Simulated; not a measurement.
The calculation used DFT PBE, scalar-relativistic, plane waves, PAW. All cells share a 420 eV cutoff and Γ-centred k meshes spaced about 0.3 Å⁻¹ or finer (0.25 for metals, 2π included). No spin polarisation.

Temperature and zero-point effects are left out.

Two relaxed structures of Zr2Zn3N2:

A.

```
CELL_PARAMETERS angstrom
3.20716 0.00000 0.00000
-1.60358 2.77748 0.00000
0.00000 0.00000 11.42953
ATOMIC_POSITIONS crystal
Zr 0.33333 0.66667 0.23475
Zr 0.00000 0.00000 0.00569
Zn 0.66667 0.33333 0.45730
Zn 0.33333 0.66667 0.80749
Zn 0.00000 0.00000 0.63482
N 0.00000 0.00000 0.34541
N 0.66667 0.33333 0.11954
```

B.

```
CELL_PARAMETERS angstrom
4.41719 0.00000 0.00000
0.00000 4.41719 0.00000
0.00000 0.00000 6.11327
ATOMIC_POSITIONS crystal
Zr 0.00000 0.50000 0.21547
Zr 0.50000 0.00000 0.21547
Zn 0.00000 0.50000 0.72276
Zn 0.50000 0.00000 0.72276
Zn 0.50000 0.50000 0.54688
N 0.00000 0.00000 0.21014
N 0.50000 0.50000 0.19542
```

Task: Which is lower in energy, and by how much?

Result: A is lower, by 190 meV/atom. A has space group P3m1 (No. 156), 14.5 Å³/atom and no gap on its mesh; B has space group P4mm (No. 99), 17.0 Å³/atom and no gap. Counting Zn or Zr atoms around N (for each partner element, those within 1.25 times its shortest distance or 1.15 times the sum of covalent radii, where it is the nearest in units of that sum or under 1.3; a plus sign parts groups by distance over the sum of covalent radii; a slash parts the counts of unlike sites), A has N 3+3/6 and B has N 4/4+1. The denser one is the lower, and pressure would at first widen the difference. Both come from trial cells of a structure search, whose lowest cell (I4/mmm, 13.7 Å³/atom) lies 77 meV/atom below the lower of the two.

Trial moments fell under 0.15 μB along the way in P3m1 and P4mm; another start might hold them. With atoms moved at random, A came back. B had no clear such test and can be a saddle point. Some structure types and database cells were kept out of the candidates from the start, so a known form may be missing.

Wall time of the runs with 7 atoms in the input, where recorded: PBE single point (2 runs), 13 to 19 s each; PBE cell relaxation (3 runs), 89 s to 7.5 min each. They ran on one thread of Intel Xeon 6975P-C (Granite Rapids). Launch command: `dft run input.yaml --threads 1 --pin off --max-ram 2560MiB --backend cpu --events-out ev --progress --plain --runs-dir out`. This isn't a like-for-like benchmark. The hosts were shared with other jobs. The program was a development build.
